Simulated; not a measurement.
input.yaml

```yaml
crystal:
  lattice:
    - [4.3358173574, 0.0, 0.0]
    - [-2.1679086787, 3.7549279777, 0.0]
    - [0.0, 0.0, 2.6611497433]
  atoms:
    - { symbol: Rh, position: [1.0, 0.0, 0.0], spin: 1.0 }
    - { symbol: Rh, position: [0.3333333333, 0.6666666667, 0.5], spin: 1.0 }
    - { symbol: Rh, position: [0.6666666667, 0.3333333333, 0.5], spin: 1.0 }
hamiltonian:
  xc: pbe
  pseudopotentials:
    kind: paw
    paw:
      Rh: "pseudopotentials/Rh.paw"
basis:
  ecutwfc: 420
  fft_grid_basis: typed
kpoints:
  mp_grid: { grid: [11, 11, 16], shift: [0, 0, 0] }
magnetization:
  spin_polarized: true
scf:
  occupations: { method: fermi_dirac, width: 0.05 }
output:
  stress: true
  write_density: true
  write_potential: true
  elf: true
  volumetric_format: npy
```

and its output:

```
Engine: dft, x86_64-unknown-linux-gnu
Pseudopotentials: kind: paw
Pseudopotential: Rh, paw, valence charge 17, recommended cutoff 420 eV (normal) 
Functional definition: PBE
  parameter kappa = 0.804
  parameter beta = 0.06672455060314922
  exchange = pbe_x(kappa = kappa, mu = beta*pi^2/3)
  correlation = pbe_c(beta = beta)
Crystal: 3 atoms, lattice volume = 43.325 Å³
Basis set: ecut = 420 eV, 903 PW (Γ)
Bands: 33, of which v1, the nominal top of the filled ones, is band 26 counted from 1 (25 counted from 0)
Symmetry: 24 space group operations
Space group: P6/mmm (ITA 191), of the structure as read, at distance tolerance 3.5e-5 Å
Magnetic group: BNS 191.233 (UNI 1463), of the structure as read, at distance tolerance 3.5e-5 Å
k-points: 144 of 1936
Non-local potential: Rh, projectors of the file, l = 0: 3, l = 1: 2, l = 2: 2, l = 3: 1
PAW form: soft (Blöchl's): semilocal exchange-correlation on the pseudo side does not see the compensation charge
PAW one-centre angular grid: Rh, 590 points (default); XC on 64 Gauss nodes
Initial density: superposition of atomic densities (chi_scale 0.1, normalization cell)
Starting moments: Σ|m| = 3 μB on 3 of 3 sites
Initial wavefunctions: pseudopotential atomic-orbital guess
Functional: x = pbe(κ = 0.804, μ = 0.2195149727645171), c = pbe(β = 0.06672455060314922)
SCF iter   1: F=—  HF=-19209.973376 eV  |F-HF|=—  |Δ(HF+E_count)|=         —  Δρ=8.35e-2 (↑8.35e-2 ↓3.30e-2)  dr2=4.22e0  dr2_m=5.93e-1  M=0.879 μB ∫|m|=0.879 μB  β_m=0.30  ethr=3.10e-3  ⟨swp⟩=5.3  Hψ=33423  notcnv=0  defer=20
Mixer restart at iter 1: flushing history
SCF iter   2: F=—  HF=-19208.682311 eV  |F-HF|=—  |Δ(HF+E_count)|=    1.29e0  Δρ=5.63e-2 (↑5.63e-2 ↓2.27e-2)  dr2=1.73e0  dr2_m=3.15e-1  M=0.803 μB ∫|m|=0.803 μB  β_m=0.57  ethr=3.10e-3  ⟨swp⟩=2.3  Hψ=14537  notcnv=0  defer=301
SCF iter   3: F=—  HF=-19208.018268 eV  |F-HF|=—  |Δ(HF+E_count)|=   6.64e-1  Δρ=9.97e-3 (↑8.74e-3 ↓9.97e-3)  dr2=1.51e-2  dr2_m=2.49e-2  M=0.512 μB ∫|m|=0.524 μB  β_m=0.78  ethr=3.10e-3  ⟨swp⟩=2.0  Hψ=15237  notcnv=0  defer=301
SCF iter   4: F=—  HF=-19208.018527 eV  |F-HF|=—  |Δ(HF+E_count)|=   2.59e-4  Δρ=5.22e-3 (↑5.22e-3 ↓3.27e-3)  dr2=2.45e-2  dr2_m=3.65e-3  M=0.286 μB ∫|m|=0.301 μB  β_m=0.77  ethr=2.96e-5  ⟨swp⟩=2.1  Hψ=21025  notcnv=0  defer=292
SCF iter   5: F=—  HF=-19208.022092 eV  |F-HF|=—  |Δ(HF+E_count)|=   3.57e-3  Δρ=5.93e-3 (↑5.52e-3 ↓5.93e-3)  dr2=8.02e-2  dr2_m=2.28e-3  M=0.233 μB ∫|m|=0.246 μB  β_m=0.54  ethr=2.96e-5  ⟨swp⟩=2.1  Hψ=18749  notcnv=0  defer=292  recentre
SCF iter   6: F=—  HF=-19208.015337 eV  |F-HF|=—  |Δ(HF+E_count)|=   6.76e-3  Δρ=2.52e-3 (↑2.52e-3 ↓1.90e-3)  dr2=2.65e-3  dr2_m=1.58e-3  M=0.203 μB ∫|m|=0.215 μB  β_m=0.77  ethr=2.96e-5  ⟨swp⟩=2.2  Hψ=17438  notcnv=0  defer=294
...
SCF converged after 13 iterations
Magnetization: 0.0000 μB (25.5000 up, 25.5000 down)
Absolute magnetization: 0.0000 μB (∫|ρ↑−ρ↓|, with the PAW one-centre terms)
Spin contamination: 0.0000 ħ² per cell (⟨S²⟩ above its minimum at these occupations)
Per-site moments (μB) at R_I (Å): [(4.482995102587064e-6, 1.09772426911125), (2.312522505409485e-6, 1.032605193864463), (2.3125225056128513e-6, 1.032605193864463)]
Free energy (F): -19208.015240 eV
Harris-Foulkes:  -19208.015240 eV  (|F-HF|=5.46e-11)
Internal energy: -19207.964762 eV  (E = F + TS)
E sigma→0 (E₀):  -19207.990001 eV
Entropy (-TS):   -0.050478 eV (-16.826 meV/atom)
Fermi energy:    21.055075 eV
--- Per-component energies (eV) ---
  E_band       = -314.781857
  E_kinetic    = 1718.222479
  E_local      = -4899.770222  (includes V_loc(G=0)·N_el)
  E_nonlocal   = 1065.605059
  E_hartree    = 1724.710553
  E_xc         = -664.457426
  E_vxc        = -834.003910  (∫ρ·V_xc dr)
  E_paw        = -10761.376067  (= ΣΔE_a)
  E_vpaw       = -814.258780  (= ΣTr[D̂ρ^β])
  E_aug_tail   = 0.002661  (compensation charges beyond the density's cutoff)
  E_ewald      = -7390.901799
  E_smearing   = -0.050478  (= −TS)
  E_closure    = 0.000000  (closes the sum)
  Σ components = -19208.015240   (vs F -19208.015240, Δ=0.00e0)
--- Stress (GPa, compression-positive) ---
        0.279278      -0.000000      -0.000000
       -0.000000       0.279278       0.000000
       -0.000000       0.000000      -0.708315
  P = ⅓ Tr σ = -0.0499 GPa (-0.499 kbar)
--- Band table (eV; the first three rows and the last of 288) ---
  k-point 0 ↑: bands = ["-57.7119", "-57.5674", "-57.4904", "-25.8646", "-25.8646", "-25.4972", "-25.4972", "-25.3031", "-25.1788", "-25.1788", "-25.1583", "-25.1024", "13.4219", "15.4828", "17.5954", "17.6076", "17.6076", "17.6309", "17.6309", "17.9440", "18.6960", "18.6960", "19.4780", "19.4780", "19.5491", "19.5491", "21.7800", "21.7800", "29.3166", "29.3166", "29.3340", "29.3340", "30.0125"]
  k-point 1 ↑: bands = ["-57.7100", "-57.5658", "-57.4891", "-25.8627", "-25.8627", "-25.4926", "-25.4926", "-25.3185", "-25.1803", "-25.1803", "-25.1765", "-25.1181", "13.5253", "15.5845", "17.5212", "17.5212", "17.5524", "17.5524", "17.7364", "18.0445", "18.5980", "18.5980", "19.5518", "19.5518", "19.6274", "19.6274", "21.7282", "21.7282", "29.4243", "29.4243", "29.4402", "29.4402", "30.0214"]
  k-point 2 ↑: bands = ["-57.7046", "-57.5614", "-57.4852", "-25.8574", "-25.8574", "-25.4794", "-25.4794", "-25.3620", "-25.2285", "-25.1849", "-25.1849", "-25.1628", "13.8236", "15.8760", "17.2598", "17.2598", "17.3408", "17.3408", "18.1502", "18.3480", "18.4782", "18.4782", "19.5407", "19.5407", "19.9143", "19.9143", "21.6020", "21.6020", "29.6744", "29.6744", "29.7853", "29.7853", "30.0510"]
  k-point 143 ↓: bands = ["-57.6011", "-57.5872", "-57.4548", "-25.9519", "-25.6262", "-25.6261", "-25.5989", "-25.5699", "-25.5309", "-25.2575", "-25.2490", "-25.2443", "15.2655", "16.3949", "16.4310", "16.8880", "16.9789", "17.2525", "17.7749", "18.3075", "18.9560", "18.9563", "19.8568", "21.4609", "21.6819", "21.9931", "22.1041", "23.7489", "25.7505", "26.8833", "28.9658", "29.2558", "29.6107"]
```

Timing: a run of the PBE equation of state behind this (3 atoms in its input) needed 17 s on 2 threads of Arm Neoverse V2, with a peak memory of 0.42 GiB. The command was `dft run input.yaml --threads 2 --pin off --max-ram 6144MiB --backend cpu --events-out ev --progress --plain --runs-dir out`. The host was shared, so the time is rough. The program was a development build.
